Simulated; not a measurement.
MoSTe as a Janus 2H monolayer: a relaxation of cell and atoms (r2SCAN). It starts from the PBE minimum.

```yaml
crystal:
  lattice:
    - [3.3674120726, 0.0, 0.0]
    - [-1.6837060363, 2.9162643999, 0.0]
    - [0.0, 0.0, 31.0533502432]
  atoms:
    - { symbol: Mo, position: [0.3333333333, 0.6666666667, 0.2944599759] }
    - { symbol: S, position: [0.6666666667, 0.3333333333, 0.3418580752] }
    - { symbol: Te, position: [0.6666666667, 0.3333333333, 0.2331533518] }
  periodic: [true, true, false]
kpoints:
  mp_grid: { grid: [12, 12, 1] }
hamiltonian:
  xc: r2scan
scf:
  occupations: { method: fermi_dirac, width: 0.02 }
relax:
  f_tol: 0.005
  cell: {}
output:
  write_density: true
  write_potential: true
  elf: true
  volumetric_format: npy
```

The trajectory has 6 recorded frames, each with fractional positions and then forces in eV/Å along x, y and z. The last, and any step after a large change of cell, is solved on a basis re-selected at its cell; pressure is positive in compression.

Step 1: energy 0.0 meV/atom from step 1, largest force component 0.263 eV/Å; a = 3.367 Å, b = 3.367 Å, c = 31.053 Å, α = 90.00°, β = 90.00°, γ = 120.00°
```
Mo 0.3333 0.6667 0.2945     0.000   0.000  -0.116
S  0.6667 0.3333 0.3419     0.000   0.000  -0.146
Te 0.6667 0.3333 0.2332     0.000   0.000   0.263
```

Step 2 (rejected): energy +5.0 meV/atom from step 1, largest force component 0.704 eV/Å; a = 3.372 Å, b = 3.372 Å, c = 31.053 Å, α = 90.00°, β = 90.00°, γ = 120.00°
```
Mo 0.3333 0.6667 0.2939     0.000   0.000   0.488
S  0.6667 0.3333 0.3407     0.000   0.000   0.217
Te 0.6667 0.3333 0.2349     0.000   0.000  -0.704
```

Question: Estimate where the relaxation ends.

Answer:
Step 3: energy -1.0 meV/atom from step 1, largest force component 0.018 eV/Å; a = 3.368 Å, b = 3.368 Å, c = 31.053 Å, α = 90.00°, β = 90.00°, γ = 120.00°
```
Mo 0.3333 0.6667 0.2943     0.000   0.000   0.002
S  0.6667 0.3333 0.3415     0.000   0.000  -0.018
Te 0.6667 0.3333 0.2336     0.000   0.000   0.016
```

Step 4: energy -1.1 meV/atom from step 1, largest force component 0.006 eV/Å; a = 3.368 Å, b = 3.368 Å, c = 31.053 Å, α = 90.00°, β = 90.00°, γ = 120.00°
```
Mo 0.3333 0.6667 0.2943     0.000   0.000   0.006
S  0.6667 0.3333 0.3415     0.000   0.000  -0.004
Te 0.6667 0.3333 0.2337     0.000   0.000  -0.002
```

Step 5: energy -1.1 meV/atom from step 1, largest force component 0.001 eV/Å; a = 3.368 Å, b = 3.368 Å, c = 31.053 Å, α = 90.00°, β = 90.00°, γ = 120.00°
```
Mo 0.3333 0.6667 0.2943     0.000   0.000   0.001
S  0.6667 0.3333 0.3415     0.000   0.000  -0.001
Te 0.6667 0.3333 0.2337     0.000   0.000  -0.001
```

Step 6: energy -1.1 meV/atom from step 1, largest force component 0.001 eV/Å; a = 3.368 Å, b = 3.368 Å, c = 31.053 Å, α = 90.00°, β = 90.00°, γ = 120.00°
```
Mo 0.3333 0.6667 0.2943     0.000   0.000   0.001
S  0.6667 0.3333 0.3415     0.000   0.000  -0.001
Te 0.6667 0.3333 0.2337     0.000   0.000  -0.001
```

The walk took 5 steps and changed the area by 0.0 %. The last SCF, on a fresh basis, lies 1.1 meV an atom below the first. At the end: in-plane lattice: a = 3.368 Å, b = 3.368 Å, γ = 120.0°; thickness between the outer nuclei 3.35 Å. Mo is surrounded by 3 S at 2.43 Å and 3 Te at 2.71 Å; S is surrounded by 3 Mo at 2.43 Å; Te is surrounded by 3 Mo at 2.71 Å.

Spin-unpolarised throughout. Whether this structure exists isn't addressed.

Timing: one of the runs behind this, the PBE band structure (3 atoms in its input), took 7.4 s of wall time on 2 threads (processor not recorded). Launch command: `dft run input.yaml --threads 2 --pin off --max-ram 18432MiB --backend cpu --events-out ev --progress --plain --runs-dir out`. The program was a development build.
